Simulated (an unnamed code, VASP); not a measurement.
## Two plane-wave programs on SiW

```xyz
2
Lattice="3.2798 0.0000 0.0000 0.0000 3.2798 0.0000 0.0000 0.0000 3.2798" Properties=species:S:1:pos:R:3 pbc="T T T"
Si    0.0000    0.0000    0.0000
W     1.6399    1.6399    1.6399
```

Alike in both runs: task relaxation of cell and atoms; functional PBE; k mesh 6 × 6 × 6; occupations gaussian, width 0.1 eV; no spin polarisation.

|  | VASP | unnamed code |
| --- | --- | --- |
| version | VASP 6.6.1 | unnamed code |
| potentials or method | VASP PAW PBE potentials, release 64 (Si, W_sv) | scalar-relativistic, plane waves, PAW |
| plane-wave cutoff (eV) | 600 | 420 |
| valence electrons in the cell | 18 | 18 |

The unnamed code gave:

| Item | Value |
| --- | --- |
| gap on the k mesh at the Fermi level, each at its own relaxed structure (eV) | none |
| relaxed volume (Å³/atom) | 14.39 |
| relaxed cell length with the largest relative difference (Å) | 3.065 |
| energy change over the relaxation (meV/atom) | -368 |

Estimate VASP's values.

gap on the k mesh at the Fermi level, each at its own relaxed structure (eV): none; relaxed volume (Å³/atom): 14.40; relaxed cell length with the largest relative difference (Å): 3.065; energy change over the relaxation (meV/atom): -366.

A gap of «none» marks a metal or a gap that the smearing closes.

Caveats: the volume moved by over 15 % (VASP). The runs have no spin-orbit coupling, so splittings on W are missing.

Run times:

- unnamed code: 3.8 s of wall time on 1 thread of an Intel Xeon at 2.8 GHz (Skylake/Cascade Lake), started by `dft run input.yaml --threads 1 --pin off --max-ram 2048MiB --backend cpu --events-out ev --progress --plain --runs-dir out`.

Each time is that of a single run on a host shared with other jobs, which can slow it. The unnamed code's time covers its whole relaxation, of 5 steps. The unnamed code was a development build.
